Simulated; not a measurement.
Method: DFT PBE, scalar-relativistic, plane waves, PAW. Settings: cutoff 420 eV, Γ-centred meshes spaced at most about 0.3 Å⁻¹, and about 0.25 Å⁻¹ or finer for metals (2π included), Gaussian smearing. No spin polarisation in the final relaxations.

All energies are static (0 K, no zero-point motion).

Two relaxed structures of B3Sb2P:

1.

Space group P4/mmm (No. 123). a = 5.242 Å, b = 5.242 Å, c = 4.695 Å, α = 90.00°, β = 90.00°, γ = 90.00°
| atom | site | symmetry | x | y | z |
| --- | --- | --- | --- | --- | --- |
| B | 1c | 4/mmm | 0.5000 | 0.5000 | 0.0000 |
| B | 2h | 4mm | 0.5000 | 0.5000 | 0.6677 |
| Sb | 2e | mmm. | 0.0000 | 0.5000 | 0.5000 |
| P | 1b | 4/mmm | 0.0000 | 0.0000 | 0.5000 |

2.

Space group Cmmm (No. 65). a = 7.346 Å, b = 8.482 Å, c = 3.008 Å, α = 90.00°, β = 90.00°, γ = 90.00°
```json
{"atom": "B", "site": "4i", "symmetry": "m2m", "x": "0.5000", "y": "0.4013", "z": "0.0000"}
{"atom": "B", "site": "2d", "symmetry": "mmm", "x": "0.0000", "y": "0.0000", "z": "0.5000"}
{"atom": "Sb", "site": "4f", "symmetry": "..2/m", "x": "0.2500", "y": "0.2500", "z": "0.5000"}
{"atom": "P", "site": "2b", "symmetry": "mmm", "x": "0.5000", "y": "0.0000", "z": "0.0000"}
```

Question: Which form is favoured at zero pressure, and by what margin per atom?

Answer: Cell 1 is lower, by 63 meV/atom. Cell 1 has space group P4/mmm (No. 123), 21.5 Å³/atom and no gap on its mesh; cell 2 has space group Cmmm (No. 65), 15.6 Å³/atom and no gap. Counting B or Sb atoms around P (for each partner element, those within 1.25 times its shortest distance or 1.15 times the sum of covalent radii, where it is the nearest in units of that sum or under 1.3; the shortest distance is added where it exceeds 1.18 times the sum of covalent radii), cell 1 has P 4 and cell 2 has P 8 from 3.2 Å. Cell 1 holds B–B chains (shortest 1.56 Å); cell 2 holds B–B chains (shortest 1.67 Å) and Sb–Sb chains (shortest 3.01 Å). The lower one is the more open, so pressure narrows the difference. Even the lower one lies +0.74 eV/atom against the reference forms of the elements (uncorrected), so neither is stable at this level. Both come from invented guesses. A third cell relaxed alike, in P-6m2, lies 0.33 eV/atom below the lower of the two.

Spin–orbit coupling, which can matter for Sb, is left out. Cells relaxed within their symmetry can be saddle points.

Cost: 3 of the runs behind this (PBE cell relaxation; inputs of 6 atoms) took 1.9 to 4.1 min of wall time each, on one thread of Intel Xeon at 2.5 GHz (Skylake/Cascade Lake). Launch command: `dft run input.yaml --threads 1 --pin off --max-ram 2560MiB --backend cpu --events-out ev --progress --plain --runs-dir out`. The hosts were shared with other jobs. The program was a development build.
